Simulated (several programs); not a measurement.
# OsClBr (Janus 2H monolayer) from semi-empirical methods to plane-wave DFT

A free-standing Janus 2H monolayer of OsClBr, relaxed with r2SCAN in the unnamed code, was computed with several methods. The sheet's in-plane cell has a = 3.541 Å, b = 3.541 Å (γ = 120.0°), and its outermost atoms lie 3.08 Å apart along the normal. Around Os lie 3 Br at 2.39 Å and 3 Cl at 2.75 Å; around Cl lie 3 Os at 2.75 Å; around Br lie 3 Os at 2.39 Å. No spin polarisation. The prototype was imposed, so other structures may be more stable.

```
Os Cl Br
1.0
     3.54069    0.00000    0.00000
    -1.77035    3.06633    0.00000
     0.00000    0.00000   30.36129
Os Cl Br
1 1 1
Direct
  0.33333 0.66667 0.28979
  0.66667 0.33333 0.35043
  0.66667 0.33333 0.24907
```
Two periodic directions, a and b.

Gaps and times are for a single point on this cell. Times are rough, from shared hosts (Arm Neoverse N1; Arm Neoverse V2), and each method has its own mesh and cell size. PM6 (MOPAC), PM7 (MOPAC), GFN1-xTB (tblite), GFN2-xTB (tblite) treat a cluster of cells at its zone centre, which samples few k points: where these miss a band edge, the gap comes out too large for that reason alone. Gaps from k meshes are read at a limited set of points (mesh, symmetry points, PBE's band edges), so each method's own least gap may be somewhat smaller. xTB and the PM methods were fitted mostly to molecules, and can miss a solid's gap by electronvolts. Minimal bases can be far off for gaps. Times of the plane-wave rungs are withheld (a dash), since they come from other jobs, hosts and meshes; the meshes of hybrids and Hartree-Fock don't converge their gaps to the digits shown. GLLB-SC's gap includes the derivative discontinuity. d marks a direct gap, i an indirect one (no mark: not told apart), a dash a value that wasn't computed or didn't pass its checks.

| method | kind | gap (eV) | atoms computed | processor time |
| --- | --- | --- | --- | --- |
| GFN1-xTB (tblite) | tight binding | 0.61 | cluster | – |
| GFN2-xTB (tblite) | tight binding | 0.45 | cluster | – |
| light PBE (260 eV, its own mesh) | light plane-wave | 0.34 i | 3 | 8.6 s |
| PM7 (MOPAC) | semi-empirical | 8.14 | cluster | – |
| LDA | semilocal | 0.28 i | 3 | – |
| PBE/single zeta (GPAW) | small basis | 0.38 i | 3 | – |
| PM6 (MOPAC) | semi-empirical | 3.80 | cluster | – |
| PBE | semilocal | 0.35 i | 3 | – |
| r2SCAN | semilocal | 0.62 i | 3 | – |
| PBE+SOC | semilocal | 0.21 i | 3 | – |
| GLLB-SC (GPAW) | model potential | 0.94 | 3 | – |
| PBE0 | hybrid | 2.12 i | 3 | – |
| HSE06 | hybrid | 1.41 i | 3 | – |
| r2SCANh | hybrid | 1.29 i | 3 | – |
| r2SCAN0 | hybrid | 2.45 i | 3 | – |
| HSE06+SOC | hybrid | 1.09 i | 3 | – |

Against HSE06 (1.41 eV) the nearest gap at the points sampled is that of r2SCANh (-0.12 eV) and the farthest that of PM7 (MOPAC) (+6.74 eV). HSE06 is only a yardstick of convenience, and nearness to it can be luck.

Only the rows marked +SOC include spin-orbit coupling.
